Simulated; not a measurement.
Method: DFT PBE, scalar-relativistic, plane waves, PAW. All cells share a 420 eV cutoff and Γ-centred k meshes spaced at most about 0.3 Å⁻¹ (2π included). No spin polarisation in the final relaxations.

Temperature and zero-point effects are left out. All come from trial cells, and lower structures may exist.

Problem. Which of these relaxed structures of Bi2TeO2 is the lowest in energy?
A.

Space group P-3m1 (No. 164). a = 4.101 Å, b = 4.101 Å, c = 7.415 Å, α = 90.00°, β = 90.00°, γ = 120.00°
| atom | site | symmetry | x | y | z |
| --- | --- | --- | --- | --- | --- |
| Bi | 2d | 3m. | 0.3333 | 0.6667 | 0.2991 |
| Te | 1a | -3m. | 0.0000 | 0.0000 | 0.0000 |
| O | 2d | 3m. | 0.3333 | 0.6667 | 0.6141 |

B.

Space group P2_1/m (No. 11). a = 7.148 Å, b = 4.328 Å, c = 7.841 Å, α = 90.00°, β = 93.43°, γ = 90.00°
| atom | site | symmetry | x | y | z |
| --- | --- | --- | --- | --- | --- |
| Bi | 2e | m | 0.8277 | 0.7500 | 0.3996 |
| Bi | 2e | m | 0.7854 | 0.2500 | 0.9790 |
| Te | 2e | m | 0.5826 | 0.7500 | 0.7612 |
| O | 2e | m | 0.0797 | 0.7500 | 0.5667 |
| O | 2e | m | 0.0653 | 0.2500 | 0.8667 |

Solution. B. It has space group P2_1/m (No. 11); the next, A, with space group P-3m1 (No. 164), lies 45 meV/atom higher. Counting O or Te atoms around Bi (for each partner element, those within 1.25 times its shortest distance or 1.15 times the sum of covalent radii, where it is the nearest in units of that sum or under 1.3; a slash parts the counts of unlike sites), the lowest has Bi 6/7 and the next has Bi 7.

These runs have no spin–orbit coupling, which can matter for Bi and Te. Cells relaxed within their symmetry can be saddle points. The P2_1/m cell of Bi2TeO2 came from shaking the P-3m1 one. Some types were kept out of the candidates beforehand, so the set may lack a known form.

Of two of the runs behind this (PBE cell relaxation; inputs of 5 to 10 atoms), the shorter needed 19 s of wall time and the longer 2.9 min, on one thread of Intel Xeon 6975P-C (Granite Rapids). Launch command: `dft run input.yaml --threads 1 --pin off --max-ram 3072MiB --backend cpu --events-out ev --progress --plain --runs-dir out`. The hosts were shared, and the program was a development build.
